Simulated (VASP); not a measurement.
# Si63C64 (a cell with a defect) in VASP: relaxation of the atoms with PBE

Aim: the relaxation of the atoms of Si63C64 (a cell with a defect) with PBE.

Everything below comes from runs of VASP 6.6.1. Logs are shortened: lines on timing, memory, paths and dates and some standing lists are left out, and cuts for length are marked.

## (1) The structure

The cell holds a defect, 127 atoms: a = 12.377 Å, b = 12.377 Å, c = 10.129 Å, α = 90.00°, β = 90.00°, γ = 120.00°.

The cell was built by a generator and needn't be a form met in nature.

## (2) Relaxation of the atoms, PBE, collinear spin, ferromagnetic start

INCAR reads:

```
  PREC = Accurate
  ENCUT = 420
  EDIFF = 1E-5
  ISMEAR = 0
  SIGMA = 0.01
  LREAL = Auto
  LASPH = T
  NELM = 80
  ALGO = Normal
  ISIF = 2
  LWAVE = F
  LCHARG = F
  ISPIN = 2
  MAGMOM = 0 0 0 0 0 0 0 0 0 0 0 0 0 0 0 0 0 0 0 0 0 0 0 0 0 0 0 0 0 0 0 0 0 0 0 0 0 0 0 0 0 0 0 0 0 0 0 0 0 0 0 0 0 0 0 0 0 0 0 0 0 0 0 0.75 0.75 0 0 0.75 0 0 0 0 0 0 0 0 0 0 0 0 0 0 0 0.75 0 0 0 0 0 0 0 0 0 0 0 0 0 0 0 0 0 0 0 0 0 0 0 0 0 0 0 0 0 0 0 0 0 0 0 0 0 0 0 0 0 0 0
  LORBIT = 11
  NUPDOWN = 3
  GGA = PE
  IBRION = 2
  NSW = 40
  EDIFFG = -0.01
  NELECT = 509
  ISYM = 0
  NCORE = 4
```

KPOINTS reads:

```
Automatic mesh
0
Gamma
  1 1 1
```

POSCAR reads:

```
Si63C64
1.0
   12.3767288000      0.0000000000      0.0000000000
   -6.1883644000     10.7185615566      0.0000000000
    0.0000000000      0.0000000000     10.1289978000
Si C
63 64
Direct
    0.0000000000      0.0000000000     -0.0001440000
    0.0000000000      0.0000000000      0.4998560000
    0.1666666667      0.0833333333      0.7499050000
    0.0000000000      0.2500000000     -0.0001440000
    0.0833333333      0.4166666667      0.2499050000
    0.0000000000      0.2500000000      0.4998560000
[... 119 lines left out ...]
    0.7500000000      0.7500000000      0.6872920000
    0.9166666667      0.8333333333      0.9373410000
```

Potentials or basis: VASP PAW PBE potentials, release 64 (Si, C).

Run with:

```console
$ cat potpaw_PBE.64/Si/POTCAR potpaw_PBE.64/C/POTCAR > POTCAR
$ mpirun -np 8 vasp_gam > vasp.out
```

OUTCAR:

```text
PREC = Accurate
   ENCUT = 420
   EDIFF = 1E-5
   ISMEAR = 0
   LREAL = Auto
   LASPH = T
   NELM = 80
   ISIF = 2
   ISPIN = 2
   LORBIT = 11
   NUPDOWN = 3
   GGA = PE
   IBRION = 2
   NSW = 40
   EDIFFG = -0.01
   NELECT = 509
   ISYM = 0

 ion  position               nearest neighbor table
   1  0.000  0.000  1.000- 115 1.90  67 1.90 127 1.90  64 1.90  16 3.09  48 3.09   4 3.09  20 3.09
                            12 3.09  60 3.09  51 3.10   3 3.10  63 3.10  13 3.10  61 3.10
   2  0.000  0.000  0.500-  77 1.90 125 1.90  65 1.90  66 1.90  18 3.09  50 3.09   6 3.09  22 3.09
                            14 3.09  62 3.09  13 3.10  61 3.10  51 3.10   3 3.10  63 3.10
   3  0.167  0.083  0.750-  82 1.90  66 1.90  86 1.90  67 1.90  19 3.09  51 3.09   7 3.09  23 3.09
                            15 3.09  63 3.09  16 3.10   1 3.10  20 3.10  18 3.10   2 3.10  22 3.10
   4  0.000  0.250  1.000- 119 1.90  71 1.90 115 1.90  68 1.90  20 3.09  52 3.09   1 3.09  24 3.09
                            48 3.09   8 3.09  55 3.10   7 3.10  51 3.10  49 3.10   5 3.10
   5  0.083  0.417  0.250-  72 1.90  88 1.90  68 1.90  69 1.90  21 3.09  53 3.09  49 3.09   9 3.09
                            25 3.09  10 3.10  26 3.10   6 3.10   8 3.10  24 3.10   4 3.10
   6  0.000  0.250  0.500-  65 1.90 113 1.90  69 1.90  70 1.90  22 3.09  54 3.09   2 3.09  26 3.09
                            50 3.09  10 3.09  49 3.10   5 3.10  55 3.10   7 3.10  51 3.10
   7  0.167  0.333  0.750-  86 1.90  70 1.90  90 1.90  71 1.90  23 3.09  55 3.09   3 3.09  27 3.09
                            51 3.09  11 3.09  20 3.10   4 3.10  24 3.10  22 3.10   6 3.10  26 3.10
   8  0.000  0.500  1.000- 123 1.90  75 1.90 119 1.90  72 1.90  24 3.09  56 3.09   4 3.09  28 3.09
                            52 3.09  12 3.09  59 3.10  11 3.10  55 3.10   5 3.10  53 3.10   9 3.10
   9  0.083  0.667  0.250-  76 1.90  92 1.90  72 1.90  73 1.90  25 3.09  57 3.09   5 3.09  29 3.09
                            53 3.09  13 3.09  14 3.10  30 3.10  10 3.10  12 3.10  28 3.10   8 3.10
  10  0.000  0.500  0.500-  69 1.90 117 1.90  73 1.90  74 1.90  26 3.09  58 3.09   6 3.09  30 3.09
                            54 3.09  14 3.09   5 3.10  53 3.10   9 3.10  59 3.10  11 3.10  55 3.10
  11  0.167  0.583  0.750-  90 1.90  74 1.90  94 1.90  75 1.90  27 3.09  59 3.09   7 3.09  31 3.09
                            55 3.09  15 3.09  24 3.10   8 3.10  28 3.10  26 3.10  10 3.10  30 3.10
[... 166 lines left out ...]
 126  0.750  0.750  0.687-  47 1.90  63 1.90  43 1.90  62 1.90
 127  0.917  0.833  0.937-  12 1.90  60 1.90   1 1.90  63 1.90

IMPORTANT INFORMATION: All symmetrisations will be switched off!
NOSYMM: (Re-)initialisation of all symmetry stuff for point group C_1.

----------------------------------------------------------------------------------------

                                     Primitive cell

  volume of cell :    1343.7202

  direct lattice vectors                    reciprocal lattice vectors
    12.376728800  0.000000000  0.000000000     0.080796793  0.046648050  0.000000000
    -6.188364400 10.718561557  0.000000000     0.000000000  0.093296101  0.000000000
     0.000000000  0.000000000 10.128997800     0.000000000  0.000000000  0.098726451

  length of vectors
    12.376728800 12.376728800 10.128997800     0.093296101  0.093296101  0.098726451

  position of ions in fractional coordinates (direct lattice)
     0.000000000  0.000000000  0.999856000
     0.000000000  0.000000000  0.499856000
     0.166666667  0.083333333  0.749905000
     1.000000000  0.250000000  0.999856000
     0.083333333  0.416666667  0.249905000
     1.000000000  0.250000000  0.499856000
[... 119 lines left out ...]
     0.750000000  0.750000000  0.687292000
     0.916666667  0.833333333  0.937341000

  ion indices of the primitive-cell ions
   primitive index   ion index
                 1           1
                 2           2
                 3           3
                 4           4
                 5           5
                 6           6
[... 70 lines left out ...]
                77          77
                78          78
   k-points           NKPTS =      1   k-points in BZ     NKDIM =      1   number of bands    NBANDS=    320
   number of dos      NEDOS =    301   number of ions     NIONS =    127
   total plane-waves  NPLWV = 493920
   dimension x,y,z NGX =    84 NGY =   84 NGZ =   70
   dimension x,y,z NGXF=   168 NGYF=  168 NGZF=  140
   ions per type =              63  64
   NGX,Y,Z   is equivalent  to a cutoff of  11.28, 11.28, 11.49 a.u.
   NGXF,Y,Z  is equivalent  to a cutoff of  22.57, 22.57, 22.98 a.u.
 SYSTEM =  unknown system
   PREC   = accura    normal or accurate (medium, high low for compatibility)
   ISTART =      0    job   : 0-new  1-cont  2-samecut
   ICHARG =      2    charge: 1-file 2-atom 10-const
   ISPIN  =      2    spin polarized calculation?
   LNONCOLLINEAR =      F non collinear calculations
   LSORBIT =      F    spin-orbit coupling
   LASPH  =      T    aspherical Exc in radial PAW
   ENCUT  =  420.0 eV  30.87 Ry    5.56 a.u.  20.68 20.68 16.93*2*pi/ulx,y,z
   NELM   =     80;   NELMIN=  2; NELMDL= -5     # of ELM steps
   EDIFF  = 0.1E-04   stopping-criterion for ELM
   LREAL  =      T    real-space projection
   EDIFFG = -.1E-01   stopping-criterion for IOM
   NSW    =     40    number of steps for IOM
   IBRION =      2    ionic relax: 0-MD 1-quasi-New 2-CG
   NFREE  =      1    steps in history (QN), initial steepest desc. (CG)
   ISIF   =      2    stress and relaxation
   ISYM   =      0    0-nonsym 1-usesym 2-fastsym
   POTIM  = 0.5000    time-step for ionic-motion
   TEBEG  =    0.0;   TEEND  =   0.0 temperature during run
   PSTRESS=    0.0 pullay stress
   NELECT =     509.0000    total number of electrons
   NUPDOWN=       3.0000    fix difference up-down
   EMIN   =  10.00;   EMAX   =-10.00  energy-range for DOS
   EFERMI =   0.00;   METHOD = LEGACY
   ISMEAR =     0;   SIGMA  =   0.01  broadening in eV -4-tet -1-fermi 0-gaus
   EFERMI_NEDOS =   21; number of points for ismear=-14 and -15
   IALGO  =     38    algorithm
   IMIX   =      4    mixing-type and parameters
     AMIX     =   0.40;   BMIX     =  1.00
     AMIX_MAG =   1.60;   BMIX_MAG =  1.00
  volume/ion in A,a.u.               =      10.58        71.40
  Fermi-wavevector in a.u.,A,eV,Ry     =   1.184526  2.238429 19.090349  1.403101
  Thomas-Fermi vector in A             =   2.320738
   LORBIT       =     11    0 simple, 1 ext, 2 COOP (PROOUT), +10 PAW based schemes
   GGA     = PE    functional components
   LHFCALC =     F    Hartree Fock is set to
   AEXX    =    0.0000 exact exchange contribution
   IVDW    =     0    specifies the selected vdW correction
   LEPSILON=     F    determine dielectric tensor
   LRPA    =     F    only Hartree local field effects (RPA)
 conjugate gradient relaxation of ions
 spin polarized calculation
 Gauss-broadening in eV      SIGMA  =   0.01
  energy-cutoff  :      420.00
  volume of cell :     1343.72
 maximum number of plane-waves:     13172
 NGX is ok and might be reduce to    84
   NGX = 41   NGY = 41   NGZ = 33

--------------------------------------- Ionic step        1  -------------------------------------------

 number of electron     508.9999988 magnetization       2.9999999

 Free energy of the ion-electron system (eV)
  ---------------------------------------------------
  ext. energy  EPLUGINS =         0.00000000
  ---------------------------------------------------
  free energy    TOTEN  =      -937.91711112 eV

  energy without entropy =     -937.91711112  energy(sigma->0) =     -937.91711112

------------------------ aborting loop because EDIFF is reached ----------------------------------------

  FORCE on cell =-STRESS in cart. coord.  units (eV):
  Direction    XX          YY          ZZ          XY          YZ          ZX
  --------------------------------------------------------------------------------------
  -------------------------------------------------------------------------------------
  Total        7.8551275      7.8549395     -0.0651639     -0.0000737      0.0000091      0.0000435
  in kB        9.3660175      9.3657932     -0.0776978     -0.0000879      0.0000109      0.0000518
  external PRESSURE =       6.2180376 kB  Pullay stress =       0.0000000 kB
[... 464 lines left out ...]
  FREE ENERGIE OF THE ION-ELECTRON SYSTEM (eV)
  ---------------------------------------------------
  free  energy   TOTEN  =      -938.4915568271 eV

  energy  without entropy=     -938.4915568271  energy(sigma->0) =     -938.49155683

[... ionic steps 4 to 16 ...]

--------------------------------------- Ionic step       17  -------------------------------------------

 number of electron     509.0000002 magnetization       3.0000000

------------------------ aborting loop because EDIFF is reached ----------------------------------------

  FORCE on cell =-STRESS in cart. coord.  units (eV):
  Direction    XX          YY          ZZ          XY          YZ          ZX
  --------------------------------------------------------------------------------------
  -------------------------------------------------------------------------------------
  Total       14.2633426     14.2632957      2.6447973     -0.0000427     -0.0000022     -0.0000014
  in kB       17.0068169     17.0067610      3.1535093     -0.0000509     -0.0000026     -0.0000017
  external PRESSURE =      12.3890291 kB  Pullay stress =       0.0000000 kB
[... 307 lines left out ...]
  energy  without entropy=     -938.7369878589  energy(sigma->0) =     -938.73698786

--------------------------------------- Ionic step       19  -------------------------------------------

 number of electron     509.0000002 magnetization       3.0000000

 Free energy of the ion-electron system (eV)
  ---------------------------------------------------
  ext. energy  EPLUGINS =         0.00000000
  ---------------------------------------------------
  free energy    TOTEN  =      -938.73699162 eV

  energy without entropy =     -938.73699162  energy(sigma->0) =     -938.73699162

 E-fermi :   7.8813     XC(G=0): -11.2335

 val. band max:        8.4065602802   @ k =   0.0000   0.0000   0.0000
 cond. band min:       9.1663276458   @ k =   0.0000   0.0000   0.0000
 fundamental gap:      0.7597673657
 Fermi energy:         8.4576088399

 spin component 1

 k-point     1 :       0.0000    0.0000    0.0000
  band No.  band energies     occupation
      1      -7.5096      1.00000
      2      -6.5162      1.00000
      3      -6.5004      1.00000
      4      -6.5004      1.00000
      5      -6.4476      1.00000
      6      -6.4476      1.00000
[... 258 lines left out ...]
    265      11.4861      0.00000
    266      11.5441      0.00000
 Fermi energy:         7.8812852584

 spin component 2

 k-point     1 :       0.0000    0.0000    0.0000
  band No.  band energies     occupation
      1      -7.4941      1.00000
      2      -6.5132      1.00000
      3      -6.4923      1.00000
      4      -6.4923      1.00000
      5      -6.4208      1.00000
      6      -6.4208      1.00000
[... 258 lines left out ...]
    265      11.4925      0.00000
    266      11.5593      0.00000
 [bands above 266 left out]

------------------------ aborting loop because EDIFF is reached ----------------------------------------

  FORCE on cell =-STRESS in cart. coord.  units (eV):
  Direction    XX          YY          ZZ          XY          YZ          ZX
  --------------------------------------------------------------------------------------
  -------------------------------------------------------------------------------------
  Total       14.2583798     14.2583357      2.6763543     -0.0000417      0.0000108     -0.0000138
  in kB       17.0008996     17.0008471      3.1911361     -0.0000497      0.0000128     -0.0000164
  external PRESSURE =      12.3976276 kB  Pullay stress =       0.0000000 kB
[... 142 lines left out ...]
  FREE ENERGIE OF THE ION-ELECTRON SYSTEM (eV)
  ---------------------------------------------------
  free  energy   TOTEN  =      -938.7369916167 eV

  energy  without entropy=     -938.7369916167  energy(sigma->0) =     -938.73699162

 reached required accuracy - stopping structural energy minimisation

 total charge

# of ion       s       p       d       tot
------------------------------------------
    1        0.703   0.972   0.000   1.674
    2        0.703   0.972   0.000   1.675
    3        0.704   0.963   0.000   1.667
    4        0.703   0.972   0.000   1.674
    5        0.706   0.971   0.000   1.677
    6        0.703   0.972   0.000   1.675
[... 119 lines left out ...]
  126        0.833   1.711   0.000   2.543
  127        0.837   1.702   0.000   2.539
--------------------------------------------------
tot         97.848 169.827   0.000 267.675

 magnetization (x)

# of ion       s       p       d       tot
------------------------------------------
    1       -0.002  -0.004   0.000  -0.006
    2       -0.002  -0.004   0.000  -0.006
    3       -0.000  -0.001   0.000  -0.001
    4       -0.002  -0.004   0.000  -0.006
    5       -0.002  -0.004   0.000  -0.006
    6       -0.002  -0.004   0.000  -0.006
[... 119 lines left out ...]
  126        0.000   0.001   0.000   0.001
  127        0.002   0.022   0.000   0.024
--------------------------------------------------
tot          0.098   1.420   0.000   1.518
```

It took 52 min on 8 MPI ranks of Intel Xeon Platinum 8175M at 2.50GHz (Skylake/Cascade Lake), shared host; peak memory 0.33 GiB.

Results:

```
Free energy                                           : -938.7370 eV
Energy gained by relaxing                             : 6.5 meV/atom
Ionic steps                                           : 19
Largest force after relaxing                          : 0.010 eV/Å
Net moment                                            : 3.00 μB per cell
Site moments                                          : Si -0.01, -0.00, +0.00, +0.01; C +0.30, +0.31, +0.02, +0.00, +0.03, -0.00 μB
Valence electrons inside the program's atomic spheres : Si 1.67, 1.68; C 2.49, 2.54, 2.55
```

Forces on the atoms (eV/Å):
```
Si   0.000  0.000 -0.001
Si   0.000  0.003  0.004
Si   0.001  0.000  0.000
Si   0.000  0.000 -0.001
Si  -0.002  0.000  0.000
Si   0.002 -0.001  0.004
Si   0.000  0.001  0.000
Si   0.003  0.001  0.000
Si   0.002  0.001 -0.001
Si   0.000  0.000 -0.002
Si   0.002 -0.001 -0.001
Si   0.003  0.002  0.000
Si  -0.001 -0.001  0.000
Si   0.000  0.000 -0.002
Si   0.000  0.002 -0.001
Si   0.000  0.000 -0.001
Si   0.001  0.002  0.000
Si   0.002 -0.001  0.003
Si  -0.001 -0.001 -0.001
Si   0.000  0.000 -0.001
Si   0.002  0.000  0.000
Si  -0.002 -0.001  0.004
Si  -0.001 -0.001 -0.001
Si   0.000  0.000 -0.001
Si   0.000  0.002  0.001
Si   0.000  0.002  0.003
Si  -0.002 -0.001 -0.001
Si   0.001  0.001  0.003
Si   0.002 -0.001  0.001
Si  -0.001  0.000 -0.001
Si   0.000  0.000 -0.002
Si   0.000 -0.001  0.003
Si   0.000 -0.003 -0.001
Si   0.000  0.001 -0.001
Si   0.001 -0.001 -0.001
Si   0.000 -0.003  0.000
Si   0.000  0.000 -0.001
Si   0.000  0.000 -0.002
Si   0.000 -0.002 -0.002
Si  -0.003  0.001  0.000
Si  -0.002  0.001 -0.001
Si   0.000  0.000 -0.002
Si  -0.001  0.001 -0.002
Si  -0.001  0.001  0.003
Si  -0.002 -0.001  0.001
Si   0.001  0.000 -0.001
Si   0.000  0.002 -0.001
Si   0.000  0.000 -0.001
Si  -0.001  0.002  0.000
Si  -0.002 -0.001  0.003
Si  -0.001  0.000  0.000
Si   0.000 -0.003  0.000
Si   0.000  0.000 -0.001
Si   0.000  0.000 -0.002
Si   0.001 -0.001 -0.001
Si   0.000  0.000  0.001
Si   0.000  0.000 -0.001
Si   0.000  0.000 -0.004
Si   0.001  0.001 -0.002
Si  -0.003  0.002  0.000
Si   0.001 -0.001  0.000
Si   0.000  0.000 -0.002
Si   0.000  0.001 -0.001
C    0.000  0.002  0.001
C    0.000  0.000  0.010
C    0.000  0.001 -0.001
C   -0.001  0.000  0.002
C    0.002 -0.001  0.001
C    0.000 -0.001  0.001
C    0.001 -0.001 -0.001
C    0.000 -0.001  0.002
C    0.000 -0.002 -0.001
C    0.000  0.000  0.001
C    0.000  0.001 -0.001
C    0.001 -0.003  0.000
C   -0.002  0.001 -0.001
C    0.000  0.001  0.001
C    0.001  0.000 -0.001
C   -0.002  0.002  0.000
C    0.001 -0.001 -0.001
C   -0.001  0.000  0.001
C   -0.001  0.001  0.000
C   -0.003  0.001  0.000
C   -0.002 -0.001  0.001
C    0.000 -0.001  0.001
C   -0.001 -0.001 -0.001
C   -0.002 -0.001  0.002
C    0.000  0.001 -0.001
C    0.000 -0.002  0.000
C    0.000 -0.001  0.000
C   -0.001 -0.003  0.000
C    0.000  0.000 -0.001
C   -0.002  0.001  0.000
C   -0.003 -0.002  0.001
C    0.000  0.000  0.001
C    0.000  0.001 -0.001
C    0.000  0.000  0.001
C    0.000  0.004  0.001
C    0.003  0.001  0.000
C   -0.001  0.001 -0.001
C   -0.001 -0.001 -0.003
C    0.001 -0.001 -0.001
C    0.000  0.000 -0.001
C    0.000 -0.002 -0.001
C    0.000  0.000  0.001
C    0.000  0.001 -0.001
C    0.000  0.000 -0.001
C    0.000  0.000 -0.001
C    0.002  0.001  0.000
C    0.004 -0.002  0.001
C    0.002  0.002  0.000
C   -0.001 -0.001 -0.001
C    0.001  0.000  0.001
C    0.001  0.001  0.000
C    0.001  0.000  0.002
C    0.001  0.001 -0.001
C    0.001 -0.001 -0.003
C   -0.001 -0.001 -0.001
C    0.002 -0.001  0.002
C    0.000  0.000 -0.003
C    0.000  0.001 -0.003
C    0.000  0.000  0.000
C    0.000  0.000 -0.001
C    0.002  0.001 -0.001
C    0.000  0.001  0.001
C   -0.001  0.000 -0.001
C    0.000  0.002  0.002
```

Step by step:
```tsv
step	energy change (eV)	largest force (eV/Å)	pressure (GPa)
1	0.0000	1.9647	0.62
2	-0.3738	1.1229	1.03
3	-0.5744	0.8576	0.83
4	-0.7280	0.3893	1.01
5	-0.7300	0.3334	1.03
6	-0.7928	0.1535	1.14
7	-0.7929	0.1598	1.15
8	-0.8114	0.1112	1.20
9	-0.8114	0.1129	1.20
10	-0.8179	0.0464	1.23
11	-0.8179	0.0465	1.23
12	-0.8193	0.0244	1.23
13	-0.8193	0.0228	1.23
14	-0.8197	0.0170	1.24
15	-0.8197	0.0161	1.24
16	-0.8198	0.0107	1.24
17	-0.8198	0.0108	1.24
18	-0.8199	0.0101	1.24
19	-0.8199	0.0100	1.24
```

Caveat: the cell carries a net charge on a neutralising background, which shifts energy and pressure; the cell is charged against a uniform background, so pressure and absolute levels hang on convention; the cutoff is under 1.25 times the usual one of these potentials, so pressure, stress and relaxed cells hold a basis-set (Pulay) error; the total moment is fixed, so each spin has its own Fermi level.
